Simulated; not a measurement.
Start of a relaxation of AlInSbN₂:

```
Al In Sb N
1.0
     4.32761    0.00000    0.00000
     0.00000    4.37285    0.00000
     0.00000    0.00000    4.34919
Al In Sb N
1 1 1 2
Direct
  0.50000 0.00000 0.48114
  0.50000 0.50000 0.51132
  0.00000 0.00000 0.00446
  0.00000 0.50000 0.50484
  0.50000 0.50000 0.99824
```

Computed with DFT PBE, scalar-relativistic, plane waves, PAW. Cutoff 420 eV, Gaussian smearing, Γ-centred meshes. Cell and atoms relax first on a coarse mesh and then on a finer one. In between, the cell is made exact in the group found at 0.06 Å. In metals the finer mesh still leaves noise of several meV/atom or more. The steps can't lower the symmetry of their start. No spin polarisation.

A guess keeps its type if space group and coordination stay and the shape of the cell changes little (axis ratios within about 15 %, angles within 6°); the volume may change.

**Question.** Does this structure survive the relaxation?

**Answer.** It doesn't keep its type. The symmetry stays Pmm2 (No. 25). The volume per atom grows by 20.3 %, from 16.5 to 19.8 Å³. The shortest distance goes from 2.12 Å (In–N) to 1.82 Å (Al–N). Counting neighbours within 15 % of an atom's shortest distance, the start has Al 2, In 6, N 2, Sb 12 and the end Al 2, In 3, N 2/4, Sb 2. In detail, at the end Al has 2 N at 1.82 Å and 2 Sb at 2.77 Å; In has 1 N at 2.13 Å and 2 N at 2.39 Å; Sb has 2 N at 2.13 Å and 2 Al at 2.77 Å; N on its first site is surrounded by 2 Sb at 2.13 Å and 2 In at 2.39 Å; 1 more site not described.

```cif
data_structure
_symmetry_space_group_name_H-M 'P 1'
_symmetry_Int_Tables_number 1
_cell_length_a 3.2565
_cell_length_b 4.4457
_cell_length_c 6.8372
_cell_angle_alpha 90.000
_cell_angle_beta 90.000
_cell_angle_gamma 90.000
_cell_volume 98.99
loop_
_atom_site_label
_atom_site_type_symbol
_atom_site_fract_x
_atom_site_fract_y
_atom_site_fract_z
_atom_site_occupancy
Al1 Al 0.00000 0.50000 0.87298 1
In1 In 0.50000 0.50000 0.44295 1
Sb1 Sb 0.00000 0.00000 0.11377 1
N1 N 0.50000 0.00000 0.31525 1
N2 N 0.50000 0.50000 0.75505 1
```

The zero of energy is the elements' standard structures at the same level (N₂ as a molecule); no fitted shifts are applied.

**Question.** At what energy does it end?

**Answer.** +0.16 eV/atom. It can't be a ground state, since the elements alone are lower.

The last run used a 12×8×6 mesh (in the run's order of axes) for its 5-atom cell and Gaussian smearing of 0.10 eV. Spin–orbit coupling, which can matter for Sb, is left out. An odd number of electrons in the primitive cell allows no gap without spin; a larger cell or a magnetic state could open one. A structure relaxed within its symmetry needn't be a true minimum. Another cell of AlInSbN2 relaxed alike, in P3m1, lies 0.32 eV/atom lower, so this cell isn't the stable form at this level.

In counts of neighbours, a slash parts the counts of unlike sites.

Wall times with 5 atoms in the input, where recorded: PBE single point, 4.6 s; PBE cell relaxation (4 runs), 32 s to 3.4 min each. They ran on one thread of Arm Neoverse V2. Launch command: `dft run input.yaml --threads 1 --pin off --max-ram 2560MiB --backend cpu --events-out ev --progress --plain --runs-dir out`. Each time covers all that its run computed. The hosts were shared with other jobs. The program was a development build.
